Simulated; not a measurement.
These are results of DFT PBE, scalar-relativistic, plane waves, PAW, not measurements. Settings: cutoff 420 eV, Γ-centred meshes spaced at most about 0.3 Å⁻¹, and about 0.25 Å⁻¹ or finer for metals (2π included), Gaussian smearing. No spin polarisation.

These are static total energies at zero pressure.

Two forms of Zr₂Si₄GePd were relaxed alike.

A.

Space group Pmmn:1 (No. 59). a = 3.654 Å, b = 3.875 Å, c = 19.547 Å, α = 90.00°, β = 90.00°, γ = 90.00°
```csv
atom,site,symmetry,x,y,z
Zr,2b,mm2,0.5000,0.0000,0.1590
Zr,2a,mm2,0.0000,0.0000,0.6870
Si,2a,mm2,0.0000,0.0000,0.0039
Si,2b,mm2,0.0000,0.5000,0.2011
Si,2b,mm2,0.5000,0.0000,0.5211
Si,2a,mm2,0.0000,0.0000,0.2680
Ge,2a,mm2,0.0000,0.0000,0.3930
Pd,2b,mm2,0.5000,0.0000,0.9205
```

B.

Space group Amm2 (No. 38). a = 3.775 Å, b = 3.676 Å, c = 20.267 Å, α = 90.00°, β = 90.00°, γ = 90.00°
| atom | site | symmetry | x | y | z |
| --- | --- | --- | --- | --- | --- |
| Zr | 2a | mm2 | 0.0000 | 0.0000 | 0.0670 |
| Zr | 2b | mm2 | 0.5000 | 0.5000 | 0.4171 |
| Si | 2a | mm2 | 0.0000 | 0.5000 | 0.2612 |
| Si | 2b | mm2 | 0.5000 | 0.0000 | 0.2643 |
| Si | 2a | mm2 | 0.0000 | 0.0000 | 0.4591 |
| Si | 2b | mm2 | 0.5000 | 0.5000 | 0.0299 |
| Ge | 2b | mm2 | 0.5000 | 0.5000 | 0.1595 |
| Pd | 2a | mm2 | 0.0000 | 0.0000 | 0.3420 |

Question: Which form is favoured at zero pressure, and by what margin per atom?

Answer: A is lower, by 47 meV/atom. A has space group Pmmn (No. 59), 17.3 Å³/atom and no gap on its mesh; B has space group Amm2 (No. 38), 17.6 Å³/atom and no gap. Counting Pd, Si or Zr atoms around Ge (for each partner element, those within 1.25 times its shortest distance or 1.15 times the sum of covalent radii, where it is the nearest in units of that sum or under 1.3), A has Ge 7 and B has Ge 9. A and B both hold Si–Si chains. In A, Zr on its first site is surrounded by 6 Si at 2.79–2.81 Å and 4 Pd at 3.08 Å; Si on its first site has 4 Pd at 2.44–2.45 Å and 4 Si at 2.67 Å; around Ge lie 3 Si at 2.44–2.56 Å, 4 Zr at 3.09 Å and 2 Si at 3.10 Å; around Pd lie 5 Si at 2.38–2.45 Å and 4 Zr at 3.08 Å; 4 more sites not described. In B, Zr on its first site has 6 Si at 2.74–2.86 Å and 4 Ge at 3.23 Å; around Si on its first site lie 2 Pd at 2.46 Å, 4 Si at 2.64 Å and 2 Ge at 2.79 Å; Ge is surrounded by 1 Si at 2.63 Å, 4 Si at 2.79–2.81 Å and 4 Zr at 3.23 Å; around Pd lie 5 Si at 2.37–2.46 Å and 4 Zr at 3.04 Å; 4 more sites not described. Both come from invented guesses.

Cells relaxed within their symmetry can be saddle points.
